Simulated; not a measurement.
input.yaml

```yaml
crystal:
  lattice:
    - [-1.3911065625, 1.3911065625, 1.3911065625]
    - [1.3911065625, -1.3911065625, 1.3911065625]
    - [1.3911065625, 1.3911065625, -1.3911065625]
  atoms:
    - { symbol: Fe, position: [0.0, 0.0, 0.0] }
hamiltonian:
  xc: rpbe
  pseudopotentials:
    kind: paw_fr
    paw:
      Fe: "pseudopotentials/Fe.paw"
basis:
  ecutwfc: 420
  fft_grid_basis: typed
kpoints:
  mp_grid: { grid: [16, 16, 16], shift: [0, 0, 0] }
magnetization:
  noncollinear: true
  spin_orbit: true
scf:
  occupations: { method: fermi_dirac, width: 0.1 }
```

Terminal output

```
Engine: dft, x86_64-unknown-linux-gnu
Pseudopotentials: kind: paw_fr
Pseudopotential: Fe, paw_fr, valence charge 16, recommended cutoff 420 eV (normal) 
Functional definition: RPBE
  parameter kappa = 0.804
  parameter beta = 0.06672455060314922
  exchange = rpbe_x(kappa = kappa, mu = beta*pi^2/3)
  correlation = pbe_c(beta = beta)
non-collinear run that drives no moment, with spin-orbit: no starting moment large enough to seed its density (crystal.atoms[].spin), no starting occupations that ask for one, no magnetisation constraint and no magnetic field, so the semilocal B_xc is pinned to zero
Crystal: 1 atoms, lattice volume = 10.768 Å³
Basis set: ecut = 420 eV, 201 PW (Γ)
Bands: 24, of which v1, the nominal top of the filled ones, is band 16 counted from 1 (15 counted from 0)
Symmetry: 48 space group operations + 48 with time reversal
Magnetic group: BNS 229.141 (UNI 1643), of the structure as read, at distance tolerance 2.2e-5 Å
k-points: 145 of 4096
Projection manifold: j_resolved (fully-relativistic pseudo-atomic orbitals)
Non-local potential: Fe, projectors of the file, l = 0: 3, l = 1: 4, l = 2: 6, l = 3: 2
PAW form: soft (Blöchl's): semilocal exchange-correlation on the pseudo side does not see the compensation charge
PAW frozen core: Fe, regenerated for the run's functional, and the local potential with it (the file was generated under x = pbe(κ = 0.804, μ = 0.2195149727645171), c = pbe(β = 0.06672455060314922))
PAW one-centre angular grid: Fe, 590 points (default); XC on 64 Gauss nodes
Initial density: superposition of atomic densities (chi_scale 0.1, normalization cell)
Initial wavefunctions: pseudopotential atomic-orbital guess
Functional: x = rpbe, c = pbe(β = 0.06672455060314922)
SCF iter   1: F=—  HF=-4485.151342 eV  |F-HF|=—  |Δ(HF+E_count)|=         —  Δρ=9.98e-2  dr2=6.31e-1  dr2_m=0.00e0 (ungated)  ethr=3.10e-3  |M|=0.00e0 ∫|m|=0.00e0 μB  |m|>n=0.0e0 m-floor=0.0e0 τ_xc=0.0e0  β_m=0.30  ⟨swp⟩=6.3  Hψ=8659  notcnv=0  defer=32
SCF iter   2: F=—  HF=-4485.011342 eV  |F-HF|=—  |Δ(HF+E_count)|=   1.40e-1  Δρ=1.61e-2  dr2=5.10e-3  dr2_m=0.00e0 (ungated)  ethr=3.10e-3  |M|=0.00e0 ∫|m|=0.00e0 μB  |m|>n=0.0e0 m-floor=0.0e0 τ_xc=0.0e0  β_m=0.30  ⟨swp⟩=2.8  Hψ=3285  notcnv=0  defer=118
SCF iter   3: F=—  HF=-4484.994742 eV  |F-HF|=—  |Δ(HF+E_count)|=   1.66e-2  Δρ=1.43e-2  dr2=7.09e-3  dr2_m=0.00e0 (ungated)  ethr=3.19e-5  |M|=0.00e0 ∫|m|=0.00e0 μB  |m|>n=0.0e0 m-floor=0.0e0 τ_xc=0.0e0  β_m=0.49  ⟨swp⟩=2.0  Hψ=3263  notcnv=0  defer=118
SCF iter   4: F=—  HF=-4484.983472 eV  |F-HF|=—  |Δ(HF+E_count)|=   1.13e-2  Δρ=2.00e-3  dr2=2.46e-4  dr2_m=0.00e0 (ungated)  ethr=3.19e-5  |M|=0.00e0 ∫|m|=0.00e0 μB  |m|>n=0.0e0 m-floor=0.0e0 τ_xc=0.0e0  β_m=0.75  ⟨swp⟩=2.1  Hψ=2696  notcnv=0  defer=118
SCF iter   5: F=—  HF=-4484.983492 eV  |F-HF|=—  |Δ(HF+E_count)|=   2.02e-5  Δρ=3.97e-4  dr2=6.02e-6  dr2_m=0.00e0 (ungated)  ethr=1.54e-6  |M|=0.00e0 ∫|m|=0.00e0 μB  |m|>n=0.0e0 m-floor=0.0e0 τ_xc=0.0e0  β_m=0.86  ⟨swp⟩=2.5  Hψ=2404  notcnv=0  defer=118
SCF iter   6: F=—  HF=-4484.983487 eV  |F-HF|=—  |Δ(HF+E_count)|=   4.78e-6  Δρ=2.78e-5  dr2=1.35e-8  dr2_m=0.00e0 (ungated)  ethr=6.25e-10  |M|=0.00e0 ∫|m|=0.00e0 μB  |m|>n=0.0e0 m-floor=0.0e0 τ_xc=0.0e0  β_m=0.91  ⟨swp⟩=2.2  Hψ=5442  notcnv=0
SCF iter   7: F=-4484.983487 eV  HF=-4484.983487 eV  |F-HF|=1.88e-10  |Δ(HF+E_count)|=   1.55e-9  Δρ=2.14e-6  dr2=3.35e-10  dr2_m=0.00e0 (ungated)  ethr=8.44e-11  |M|=0.00e0 ∫|m|=0.00e0 μB  |m|>n=0.0e0 m-floor=0.0e0 τ_xc=0.0e0  ⟨swp⟩=1.0  Hψ=4085  notcnv=0
SCF 1 converged in 7 iterations: F = -4484.983487 eV  dr2 = 3.35e-10
SCF converged after 7 iterations
Magnetization: |M| = 0.0000 μB,  M = (+0.0000, +0.0000, +0.0000) μB
Absolute magnetization: 0.0000 μB (∫|m|)
  site 0: m = (+0.0000, +0.0000, +0.0000) μB, |m| = 0.0000 μB  (R = 0.99 Å)
Free energy (F): -4484.983487 eV
Harris-Foulkes:  -4484.983487 eV  (|F-HF|=1.88e-10)
Internal energy: -4484.875581 eV  (E = F + TS)
E sigma→0 (E₀):  -4484.929534 eV
Entropy (-TS):   -0.107906 eV (-107.906 meV/atom)
Fermi energy:    20.010510 eV
--- Per-component energies (eV) ---
  E_band       = -193.295642
  E_kinetic    = 352.873692
  E_local      = -1994.343834  (includes V_loc(G=0)·N_el)
  E_nonlocal   = 214.403271
  E_hartree    = 841.025025
  E_xc         = -118.750704
  E_vxc        = -152.793758  (∫ρ·V_xc dr)
  E_paw        = -1369.124001  (= ΣΔE_a)
  E_vpaw       = -295.486910  (= ΣTr[D̂ρ^β])
  E_aug_tail   = 0.000769  (compensation charges beyond the density's cutoff)
  E_ewald      = -2410.911619
  E_core_change = -0.048181  (= ΣΔE_core)
  E_smearing   = -0.107906  (= −TS)
  E_closure    = 0.000000  (closes the sum)
  Σ components = -4484.983487   (vs F -4484.983487, Δ=0.00e0)
```

Timing: the run behind this took 6.2 s of wall time on one thread (processor not recorded). The program was a development build.
